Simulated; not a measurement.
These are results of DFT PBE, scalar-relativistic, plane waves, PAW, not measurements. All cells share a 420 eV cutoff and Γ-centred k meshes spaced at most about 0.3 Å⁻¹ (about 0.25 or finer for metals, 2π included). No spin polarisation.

Temperature and zero-point effects are left out.

Compare these two cells of Sc2AlF3, each relaxed at this level.

1.

```
Sc Al F
1.0
     5.34194    0.00000    0.00000
    -2.67097    4.62625    0.00000
     0.00000    0.00000    3.45729
Sc Al F
2 1 3
Direct
  0.33333 0.66667 0.00000
  0.66667 0.33333 0.00000
  0.00000 0.00000 0.00000
  0.50000 0.00000 0.50000
  0.50000 0.50000 0.50000
  0.00000 0.50000 0.50000
```

2.

```
Sc Al F
1.0
     2.54491    1.46930    5.09609
    -2.54491    1.46930    5.09609
     0.00000   -2.93861    5.09609
Sc Al F
2 1 3
Direct
  0.25776 0.25776 0.25776
  0.74224 0.74224 0.74224
  0.00000 0.00000 0.00000
  0.00000 0.00000 0.50000
  0.00000 0.50000 0.00000
  0.50000 0.00000 0.00000
```

**Question.** Which is lower in energy, and by how much?

**Answer.** Cell 2 is lower, by 78 meV/atom. Cell 1 has space group P6/mmm (No. 191), 14.2 Å³/atom and no gap on its mesh; cell 2 has space group R-3m (No. 166), 19.1 Å³/atom and no gap. Counting F atoms around Al and Sc (those within 1.25 times the shortest such distance or 1.15 times the sum of covalent radii, 1.27 where that leaves under three; the shortest distance is added where it exceeds 1.18 times the sum of covalent radii), cell 1 has Sc 6, Al 12 from 3.2 Å and cell 2 has Sc 3, Al 6 from 2.9 Å. The lower one is the more open, so pressure narrows the difference. In cell 1, Sc is surrounded by 6 F at 2.32 Å, 3 Sc at 3.08 Å and 3 Al at 3.08 Å; around Al lie 6 Sc at 3.08 Å, 12 F at 3.18 Å and 2 Al at 3.46 Å; F has 4 Sc at 2.32 Å, 4 F at 2.67 Å and 4 Al at 3.18 Å. In cell 2, Sc is surrounded by 3 F at 2.02 Å and 3 Al at 3.16 Å; Al has 6 F at 2.94 Å and 6 Sc at 3.16 Å; F has 2 Sc at 2.02 Å, 4 F at 2.54 Å and 2 Al at 2.94 Å. Both come from invented guesses.

Cells relaxed within their symmetry can be saddle points.
